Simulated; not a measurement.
input.yaml

```yaml
crystal:
  lattice:
    - [-1.6777973129, 1.6777973129, 1.6777973129]
    - [1.6777973129, -1.6777973129, 1.6777973129]
    - [1.6777973129, 1.6777973129, -1.6777973129]
  atoms:
    - { symbol: Nb, position: [0.0, 0.0, 0.0] }
hamiltonian:
  xc: pbesol
  pseudopotentials:
    kind: paw
    paw:
      Nb: "pseudopotentials/Nb.paw"
basis:
  ecutwfc: 420
  fft_grid_basis: typed
kpoints:
  mp_grid: { grid: [22, 22, 22], shift: [0, 0, 0] }
magnetization:
  spin_polarized: false
scf:
  occupations: { method: fermi_dirac, width: 0.1 }
output:
  stress: true
```

Terminal output

```
Warning: the record states the generating functional pbe (its physics header spells it `PBE`), which answers neither for hamiltonian.xc's functional nor for the pbesol family's — results may be inconsistent (PPs are generated against a specific XC)
Engine: dft, x86_64-unknown-linux-gnu
Pseudopotentials: kind: paw
Pseudopotential: Nb, paw, valence charge 13, recommended cutoff 420 eV (normal) 
Functional definition: PBEsol
  exchange = pbesol_x
  correlation = pbesol_c
Crystal: 1 atoms, lattice volume = 18.892 Å³
Basis set: ecut = 420 eV, 369 PW (Γ)
Bands: 11, of which v1, the nominal top of the filled ones, is band 7 counted from 1 (6 counted from 0)
Symmetry: 48 space group operations
Space group: Im-3m (ITA 229), of the structure as read, at distance tolerance 2.7e-5 Å
k-points: 328 of 10648
Non-local potential: Nb, projectors of the file, l = 0: 3, l = 1: 2, l = 2: 2, l = 3: 1
PAW form: soft (Blöchl's): semilocal exchange-correlation on the pseudo side does not see the compensation charge
PAW frozen core: Nb, regenerated for the run's functional, and the local potential with it (the file was generated under x = pbe(κ = 0.804, μ = 0.2195149727645171), c = pbe(β = 0.06672455060314922))
PAW one-centre angular grid: Nb, 590 points (default); XC on 64 Gauss nodes
Initial density: superposition of atomic densities (neutral atoms: chi_scale 0, normalization atom), corrected by the library's trained network
Initial wavefunctions: pseudopotential atomic-orbital guess
Functional: x = pbesol(κ = 0.804, μ = 0.12345679012345678), c = pbesol(β = 0.046)
SCF iter   1: F=—  HF=-4495.425948 eV  |F-HF|=—  |Δ(HF+E_count)|=         —  Δρ=5.03e-3  dr2=4.34e-3  ethr=1.77e-3  ⟨swp⟩=5.0  Hψ=20941  notcnv=0
SCF iter   2: F=—  HF=-4495.424437 eV  |F-HF|=—  |Δ(HF+E_count)|=   1.51e-3  Δρ=1.67e-3  dr2=1.75e-4  ethr=3.34e-5  ⟨swp⟩=2.2  Hψ=7718  notcnv=0
SCF iter   3: F=—  HF=-4495.424414 eV  |F-HF|=—  |Δ(HF+E_count)|=   2.33e-5  Δρ=6.48e-4  dr2=2.58e-5  ethr=1.35e-6  ⟨swp⟩=1.0  Hψ=3595  notcnv=0
SCF iter   4: F=—  HF=-4495.424412 eV  |F-HF|=—  |Δ(HF+E_count)|=   1.46e-6  Δρ=3.01e-5  dr2=6.47e-8  ethr=1.99e-7  ⟨swp⟩=1.3  Hψ=4087  notcnv=0
iter 5 did not close the SCF: its close was put off for the readings that it lacked (scf_convergence_deferred on its scf_iter line)
SCF iter   5: F=-4495.424412 eV  HF=-4495.424412 eV  |F-HF|=4.31e-10  |Δ(HF+E_count)|=   8.40e-8  Δρ=2.76e-6  dr2=6.90e-10  ethr=4.98e-10  ⟨swp⟩=2.0  Hψ=5310  notcnv=0
SCF iter   6: F=-4495.424412 eV  HF=-4495.424412 eV  |F-HF|=9.09e-13  |Δ(HF+E_count)|=  2.06e-10  Δρ=1.83e-7  dr2=1.20e-12  ethr=5.31e-12  ⟨swp⟩=1.2  Hψ=10718  notcnv=0
SCF 1 converged in 6 iterations: F = -4495.424412 eV  dr2 = 1.20e-12
SCF converged after 6 iterations
Free energy (F): -4495.424412 eV
Harris-Foulkes:  -4495.424412 eV  (|F-HF|=9.09e-13)
Internal energy: -4495.373802 eV  (E = F + TS)
E sigma→0 (E₀):  -4495.399107 eV
Entropy (-TS):   -0.050611 eV (-50.611 meV/atom)
Fermi energy:    16.692282 eV
--- Per-component energies (eV) ---
  E_band       = -81.308323
  E_kinetic    = 393.024615
  E_local      = -722.520440  (includes V_loc(G=0)·N_el)
  E_nonlocal   = 121.457404
  E_hartree    = 223.471714
  E_xc         = -173.733117
  E_vxc        = -211.512416  (∫ρ·V_xc dr)
  E_paw        = -3017.642555  (= ΣΔE_a)
  E_vpaw       = -108.700918  (= ΣTr[D̂ρ^β])
  E_aug_tail   = 0.000006  (compensation charges beyond the density's cutoff)
  E_ewald      = -1319.620137
  E_core_change = 0.188709  (= ΣΔE_core)
  E_smearing   = -0.050611  (= −TS)
  E_closure    = 0.000000  (closes the sum)
  Σ components = -4495.424412   (vs F -4495.424412, Δ=0.00e0)
--- Stress (GPa, compression-positive) ---
      -11.802675       0.000000      -0.000000
        0.000000     -11.802675       0.000000
       -0.000000       0.000000     -11.802675
  P = ⅓ Tr σ = -11.8027 GPa (-118.027 kbar)
```

A run of the PBEsol equation of state behind this took 1.1 s (wall time) on 4 threads (processor not recorded). The program was a development build.
